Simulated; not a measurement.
**YTl4P: from a guess to a relaxed structure**

The calculation used DFT PBE, scalar-relativistic, plane waves, PAW. Cutoff 420 eV, Gaussian smearing, Γ-centred meshes. Cell and atoms relax first on a coarse mesh, the cell is then made exact in the group found at 0.06 to 0.08 Å, and last on a converged mesh; the steps can't lower the symmetry of their start. No spin polarisation.

A trial structure of YTl4P was built thus: species swapped into a database cell of HfTiB4 (P6/mmm, No. 191), with Y on the Hf sites, P on the Ti sites and Tl on the B sites. The dimensions are guesses.

```xyz
6
Lattice="4.2777 0.0000 0.0000 -2.1389 3.7046 0.0000 0.0000 0.0000 9.3023" Properties=species:S:1:pos:R:3 pbc="T T T"
Y     0.0000    0.0000    0.0000
Tl    0.0000    2.4697    6.8628
Tl    0.0000    2.4697    2.4395
Tl    2.1389    1.2349    6.8628
Tl    2.1389    1.2349    2.4395
P     0.0000    0.0000    4.6512
```

The zero of energy is the elements' standard structures at the same level; no fitted shifts are applied. The references include black phosphorus.

Problem. What does it relax into?

Solution. The symmetry stays P6/mmm (No. 191). The volume per atom grows by 12.4 %, from 24.6 to 27.6 Å³. The shortest distance goes from 2.47 Å (Tl–Tl) to 2.93 Å (Tl–Tl). The ratio c/a of the conventional cell changes by a factor of 0.48. Conventional cell: a = 5.682 Å, c = 5.927 Å. Y is surrounded by 2 P at 2.96 Å and 12 Tl at 3.61 Å; Tl has 2 Tl at 2.93–3.00 Å, 3 Tl at 3.28 Å, 3 P at 3.59 Å and 3 Y at 3.61 Å; P is surrounded by 2 Y at 2.96 Å and 12 Tl at 3.59 Å.

```
Y Tl P
1.0
     5.68199    0.00000    0.00000
    -2.84100    4.92075    0.00000
     0.00000    0.00000    5.92678
Y Tl P
1 4 1
Direct
  0.00000 0.00000 0.00000
  0.33333 0.66667 0.74681
  0.33333 0.66667 0.25319
  0.66667 0.33333 0.74681
  0.66667 0.33333 0.25319
  0.00000 0.00000 0.50000
```

Problem. Give its energy and gap.

Solution. The energy over the elements is +0.01 eV/atom and the gap on the 6×6×6 mesh of the 6-atom cell is 0 eV (a metal).

The formation energy is too near zero to say whether this cell lies below the elements.

The last run used Gaussian smearing of 0.10 eV. For metals, differences of a few meV/atom aren't resolved. Spin–orbit coupling, which can matter for Tl, is left out. The reference form of P is held partly by dispersion forces, which this level lacks. A structure relaxed within its symmetry needn't be a true minimum. Another cell of the same search, in P1, lies 214 meV/atom lower, so this cell isn't the stable form at this level.

Cost: 3 of the runs behind this (PBE cell relaxation; inputs of 6 atoms) took 82 s to 4.6 min of wall time each, on 1 to 4 threads of Intel Xeon at 2.7 GHz. Launch command of the longest: `dft run input.yaml --threads 4 --pin off --max-ram 10240MiB --backend cpu --events-out ev --progress --plain --runs-dir out`. The hosts were shared, and the program was a development build.
